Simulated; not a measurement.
All numbers below come from DFT PBE, scalar-relativistic, plane waves, PAW. All cells share a 420 eV cutoff and Γ-centred k meshes spaced at most about 0.3 Å⁻¹ (about 0.25 or finer for metals, 2π included). No spin polarisation.

All energies are static (0 K, no zero-point motion).

Problem. Which of these relaxed structures of Cs3SiPt is the lowest in energy?
A.

```
CELL_PARAMETERS angstrom
6.47905 0.00000 0.00000
0.00000 6.47905 0.00000
0.00000 0.00000 6.47905
ATOMIC_POSITIONS crystal
Cs 0.00000 0.50000 0.50000
Cs 0.50000 0.50000 0.00000
Cs 0.50000 0.00000 0.50000
Si 0.00000 0.00000 0.00000
Pt 0.50000 0.50000 0.50000
```

B.

```
CELL_PARAMETERS angstrom
6.44421 0.00000 0.00000
0.00000 6.44421 0.00000
0.00000 0.00000 7.50223
ATOMIC_POSITIONS crystal
Cs 0.50000 0.50000 0.04225
Cs 0.00000 0.50000 0.46186
Cs 0.50000 0.00000 0.46186
Si 0.50000 0.50000 0.54406
Pt 0.00000 0.00000 0.25787
```

C.

```
CELL_PARAMETERS angstrom
7.75602 0.00000 0.00000
-3.87801 6.71691 0.00000
0.00000 0.00000 4.58930
ATOMIC_POSITIONS crystal
Cs 0.50000 0.00000 0.50000
Cs 0.00000 0.50000 0.50000
Cs 0.50000 0.50000 0.50000
Si 0.00000 0.00000 0.00000
Pt 0.00000 0.00000 0.50000
```

D.

```
CELL_PARAMETERS angstrom
6.60338 0.00000 0.00000
0.00000 6.60338 0.00000
0.00000 0.00000 6.60338
ATOMIC_POSITIONS crystal
Cs 0.00000 0.50000 0.50000
Cs 0.50000 0.00000 0.50000
Cs 0.50000 0.50000 0.00000
Si 0.50000 0.50000 0.50000
Pt 0.00000 0.00000 0.00000
```

Solution. C. The next of these, A, lies 0.57 eV/atom higher. Forms: C P6/mmm; A antiperovskite type, Pm-3m; B P4mm; D antiperovskite type, Pm-3m. Counting Cs or Pt atoms around Si (for each partner element, those within 1.25 times its shortest distance or 1.15 times the sum of covalent radii, where it is the nearest in units of that sum or under 1.3; a plus sign parts groups by distance over the sum of covalent radii; the shortest distance is added where it exceeds 1.18 times the sum of covalent radii): C has Si 2+12; A has Si 12 from 4.6 Å; B has Si 4+2; D has Si 6. All come from invented guesses.

Spin–orbit coupling, which can matter for Pt, is left out. Cells relaxed within their symmetry can be saddle points. Some types were kept out of the candidates beforehand, so the set may lack a known form.
